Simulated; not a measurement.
A simulated pattern of a form of Ba2RuO4. Kinematic powder pattern with Cu Kα radiation (1.5418 Å), neutral-atom form factors and the Lorentz–polarisation factor, no thermal motion; peaks from 8° to 90° over 1 % of the strongest.

```csv
2θ (°),d (Å),I (%)
13.10,6.759,7.0
23.20,3.834,2.5
26.37,3.380,4.8
29.88,2.991,100
31.65,2.827,59
40.02,2.253,14
40.27,2.240,9.5
41.65,2.168,14
45.37,1.999,29
51.89,1.762,17
52.63,1.739,3.7
53.24,1.721,2.8
54.28,1.690,3.4
55.27,1.662,36
62.07,1.495,14
62.25,1.491,5.1
64.21,1.450,5.3
66.10,1.414,9.0
66.50,1.406,3.3
71.97,1.312,3.2
72.48,1.304,1.2
73.36,1.290,5.4
74.20,1.278,7.7
75.14,1.264,9.7
78.41,1.220,2.5
80.15,1.197,6.6
80.32,1.195,1.2
81.24,1.184,3.4
82.03,1.175,5.5
84.18,1.150,3.5
87.01,1.120,1.2
88.72,1.103,7.8
89.31,1.097,1.0
```

The cell is a computed one, relaxed with DFT PBE, scalar-relativistic, plane waves, PAW, from a structure search; it needn't be the ground state.

Question: Which cell and structure give it?

Answer: Space group I4/mmm (No. 139), tetragonal, a = 3.998 Å, c = 13.519 Å. Ba has 9 O at 2.71–2.83 Å and 4 Ru at 3.44 Å; around Ru lie 6 O at 2.00–2.08 Å and 8 Ba at 3.44 Å; O on a site of symmetry mmm is surrounded by 2 Ru at 2.00 Å and 4 Ba at 2.80 Å; around O on a site of symmetry 4mm lie 1 Ru at 2.08 Å and 5 Ba at 2.71–2.83 Å.

```cif
data_structure
_symmetry_space_group_name_H-M 'I4/mmm'
_symmetry_Int_Tables_number 139
_cell_length_a 3.9982
_cell_length_b 3.9982
_cell_length_c 13.5188
_cell_angle_alpha 90.000
_cell_angle_beta 90.000
_cell_angle_gamma 90.000
_cell_volume 216.10
loop_
_atom_site_label
_atom_site_type_symbol
_atom_site_symmetry_multiplicity
_atom_site_Wyckoff_symbol
_atom_site_fract_x
_atom_site_fract_y
_atom_site_fract_z
_atom_site_occupancy
Ba1 Ba 4 e 0.50000 0.50000 0.14544 1
Ru1 Ru 2 a 0.00000 0.00000 0.00000 1
O1 O 4 c 0.00000 0.50000 0.00000 1
O2 O 4 e 0.00000 0.00000 0.15413 1
```

This is the computed cell; others can give like lines, and the light atoms scatter too little for the pattern to fix their sites.

One of the runs behind this, the PBE cell relaxation (7 atoms in its input), took 5.6 min of wall time on one thread of Intel Xeon 6975P-C (Granite Rapids), with a peak memory of 1.1 GiB. The command was `dft run input.yaml --threads 1 --pin off --max-ram 2560MiB --backend cpu --events-out ev --progress --plain --runs-dir out`. The host was shared, and the program was a development build.
